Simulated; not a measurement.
All numbers below come from DFT PBE, scalar-relativistic, plane waves, PAW. All cells share a 420 eV cutoff and Γ-centred k meshes spaced at most about 0.3 Å⁻¹ (about 0.25 or finer for metals, 2π included). Spin is collinear.

All energies are static (0 K, no zero-point motion).

Question: Order these relaxed structures of V3Te8Mo by energy, lowest first, with the energy over the lowest of them.
A.
(opposed moments near 1.0 μB)
```cif
data_structure
_symmetry_space_group_name_H-M 'P3m1'
_symmetry_Int_Tables_number 156
_cell_length_a 3.5930
_cell_length_b 3.5930
_cell_length_c 29.9011
_cell_angle_alpha 90.000
_cell_angle_beta 90.000
_cell_angle_gamma 120.000
_cell_volume 334.30
loop_
_atom_site_label
_atom_site_type_symbol
_atom_site_symmetry_multiplicity
_atom_site_Wyckoff_symbol
_atom_site_fract_x
_atom_site_fract_y
_atom_site_fract_z
_atom_site_occupancy
V1 V 1 c 0.66667 0.33333 0.25012 1
V2 V 1 a 0.00000 0.00000 0.50039 1
V3 V 1 c 0.66667 0.33333 0.74944 1
Te1 Te 1 c 0.66667 0.33333 0.94004 1
Te2 Te 1 c 0.66667 0.33333 0.44173 1
Te3 Te 1 a 0.00000 0.00000 0.69078 1
Te4 Te 1 a 0.00000 0.00000 0.19147 1
Te5 Te 1 c 0.66667 0.33333 0.06008 1
Te6 Te 1 c 0.66667 0.33333 0.55903 1
Te7 Te 1 a 0.00000 0.00000 0.80810 1
Te8 Te 1 a 0.00000 0.00000 0.30878 1
Mo1 Mo 1 a 0.00000 0.00000 0.00006 1
```

B.
(parallel moments up to 0.9 μB)
```cif
data_structure
_symmetry_space_group_name_H-M 'P-6m2'
_symmetry_Int_Tables_number 187
_cell_length_a 7.1563
_cell_length_b 7.1563
_cell_length_c 8.4697
_cell_angle_alpha 90.000
_cell_angle_beta 90.000
_cell_angle_gamma 120.000
_cell_volume 375.64
loop_
_atom_site_label
_atom_site_type_symbol
_atom_site_symmetry_multiplicity
_atom_site_Wyckoff_symbol
_atom_site_fract_x
_atom_site_fract_y
_atom_site_fract_z
_atom_site_occupancy
V1 V 3 j 0.49951 0.99902 0.00000 1
Te1 Te 2 i 0.66667 0.33333 0.79282 1
Te2 Te 6 n 0.66366 0.83183 0.79017 1
Mo1 Mo 1 a 0.00000 0.00000 0.00000 1
```

C.
(opposed moments near 0.9 μB)
```cif
data_structure
_symmetry_space_group_name_H-M 'P-3m1'
_symmetry_Int_Tables_number 164
_cell_length_a 3.5842
_cell_length_b 3.5842
_cell_length_c 29.9584
_cell_angle_alpha 90.000
_cell_angle_beta 90.000
_cell_angle_gamma 120.000
_cell_volume 333.30
loop_
_atom_site_label
_atom_site_type_symbol
_atom_site_symmetry_multiplicity
_atom_site_Wyckoff_symbol
_atom_site_fract_x
_atom_site_fract_y
_atom_site_fract_z
_atom_site_occupancy
V1 V 2 c 0.00000 0.00000 0.74821 1
V2 V 1 b 0.00000 0.00000 0.50000 1
Te1 Te 2 d 0.66667 0.33333 0.19362 1
Te2 Te 2 d 0.66667 0.33333 0.44204 1
Te3 Te 2 d 0.66667 0.33333 0.69023 1
Te4 Te 2 d 0.66667 0.33333 0.93914 1
Mo1 Mo 1 a 0.00000 0.00000 0.00000 1
```

Answer: A (0 meV/atom), B (28 meV/atom), C (46 meV/atom). Forms: A P3m1; B P-6m2; C P-3m1. Counting Te atoms around Mo and V (those within 1.25 times the shortest such distance or 1.15 times the sum of covalent radii): A has V 6, Mo 6; B has V 6, Mo 6; C has V 6, Mo 6. All come from invented guesses. Shaken at random and relaxed again, C came back.

The k mesh leaves some 4 meV/atom of noise in the energy of each metallic cell. No dispersion correction is applied, so the spacing and binding between layers, chains or molecules are poorly described (P3m1, P-6m2, P-3m1), and this can change margins and order among such cells. Spin–orbit coupling, which can matter for Te, is left out. The magnetic state reached may not be the lowest. Cells without such a test can be saddle points. Some types were kept out of the candidates beforehand, so the set may lack a known form.
